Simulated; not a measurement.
The cell is a computed one, relaxed with DFT PBE, scalar-relativistic, plane waves, PAW, from a structure search; it needn't be the ground state.

```xyz
5
Lattice="3.1316 1.8080 1.9180 -3.1316 1.8080 1.9180 0.0000 -3.6160 1.9180" Properties=species:S:1:pos:R:3 pbc="T T T"
Hf    0.0000    0.0000    5.2805
F     0.0000    0.0000    3.3530
F     0.0000   -1.5800    0.9564
F     1.3683    0.7900    0.9564
F    -1.3683    0.7900    0.9564
```

Kinematic powder pattern with Cu Kα radiation (1.5418 Å), neutral-atom form factors and the Lorentz–polarisation factor, no thermal motion; peaks from 8° to 90° over 1 % of the strongest.

Question: List the peaks.

Answer: The strongest line lies at 22.53°.

```
2θ (°)  d (Å)  I (%)
 22.53  3.947    100
 28.50  3.132     56
 35.31  2.542     22
 36.63  2.453     14
 45.99  1.973     20
 47.06  1.931     33
 47.40  1.918    5.9
 50.48  1.808     11
 55.00  1.670     17
 56.24  1.636     20
 58.99  1.566     12
 63.97  1.455     11
 67.34  1.390    5.3
 70.66  1.333    7.0
 71.48  1.320    2.7
 71.74  1.316    9.7
 74.69  1.271    2.7
 77.88  1.227    3.8
 78.67  1.216    5.9
 78.93  1.213    7.4
 81.28  1.184    6.2
 81.79  1.177    5.0
 84.91  1.142    3.4
 86.44  1.126    2.2
```

Time and hardware: one of the runs behind this, the PBE cell relaxation (5 atoms in its input), needed 41 s of wall time on one thread of Arm Neoverse V2, with a peak memory of 0.38 GiB. The command was `dft run input.yaml --threads 1 --pin off --max-ram 2560MiB --backend cpu --events-out ev --progress --plain --runs-dir out`. The host was shared, and the program was a development build.
